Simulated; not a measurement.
The calculation used an electronic-structure code, DFT PBE, scalar-relativistic, plane waves, PAW. All cells share a 420 eV cutoff and Γ-centred k meshes spaced at most about 0.3 Å⁻¹ (about 0.25 or finer for metals, 2π included). No spin polarisation in the final relaxations.

These are static total energies at zero pressure. All come from trial cells, and lower structures may exist.

Question: Order these relaxed structures of Si2Br3 by energy, lowest first, with the energy over the lowest of them.
A.

Space group P-3m1 (No. 164). a = 4.265 Å, b = 4.265 Å, c = 9.808 Å, α = 90.00°, β = 90.00°, γ = 120.00°
| atom | site | symmetry | x | y | z |
| --- | --- | --- | --- | --- | --- |
| Si | 2d | 3m. | 0.3333 | 0.6667 | 0.1697 |
| Br | 1a | -3m. | 0.0000 | 0.0000 | 0.0000 |
| Br | 2d | 3m. | 0.3333 | 0.6667 | 0.7013 |

B.

Space group P6/mmm (No. 191). a = 5.312 Å, b = 5.312 Å, c = 7.434 Å, α = 90.00°, β = 90.00°, γ = 120.00°
```tsv
atom	site	symmetry	x	y	z
Si	2e	6mm	0.0000	0.0000	0.6547
Br	2d	-6m2	0.3333	0.6667	0.5000
Br	1a	6/mmm	0.0000	0.0000	0.0000
```

C.

Space group P-6m2 (No. 187). a = 4.365 Å, b = 4.365 Å, c = 9.404 Å, α = 90.00°, β = 90.00°, γ = 120.00°
```tsv
atom	site	symmetry	x	y	z
Si	1f	-6m2	0.6667	0.3333	0.5000
Si	1c	-6m2	0.3333	0.6667	0.0000
Br	2g	3m.	0.0000	0.0000	0.6757
Br	1e	-6m2	0.6667	0.3333	0.0000
```

D.

Space group P321 (No. 150). a = 6.482 Å, b = 6.482 Å, c = 4.589 Å, α = 90.00°, β = 90.00°, γ = 120.00°
| atom | site | symmetry | x | y | z |
| --- | --- | --- | --- | --- | --- |
| Si | 2d | 3.. | 0.3333 | 0.6667 | 0.3061 |
| Br | 3e | .2. | 0.3406 | 0.3406 | 0.0000 |

Answer: A (0 meV/atom), D (18 meV/atom), C (245 meV/atom), B (280 meV/atom). Forms: A P-3m1; D P321; C P-6m2; B P6/mmm. Counting Br atoms around Si (those within 1.25 times the shortest such distance or 1.15 times the sum of covalent radii, 1.27 where that leaves under three; the shortest distance is added where it exceeds 1.18 times the sum of covalent radii; a slash parts the counts of unlike sites): A has Si 6 from 2.8 Å; D has Si 3; C has Si 3/6 from 3.0 Å; B has Si 1. B holds Si–Si pairs (shortest 2.30 Å) (bonds between like non-metal atoms; other contacts aren't counted). Even the lowest lies +0.13 eV/atom against the elements.

Weakly bound directions are ill-defined at this level, which has no dispersion term (P-3m1, P321, P-6m2, P6/mmm), and this can change margins and order among such cells. In P-3m1, P321, P-6m2, P6/mmm an odd number of electrons in the primitive cell allows no gap without spin; a larger cell or a magnetic state could open one. A magnetic state wasn't ruled out in cells without spin, among them P-3m1, P321, P-6m2, P6/mmm. Cells relaxed within their symmetry can be saddle points. Some types were kept out of the candidates beforehand, so the set may lack a known form.

Time and hardware: 4 of the runs behind this (PBE cell relaxation; inputs of 5 atoms) needed 59 s to 3.2 min of wall time each, on one thread of Intel Xeon at 2.5 GHz (Skylake/Cascade Lake). Launch command: `dft run input.yaml --threads 1 --pin off --max-ram 2560MiB --backend cpu --events-out ev --progress --plain --runs-dir out`. The hosts were shared with other jobs. The program was a development build.
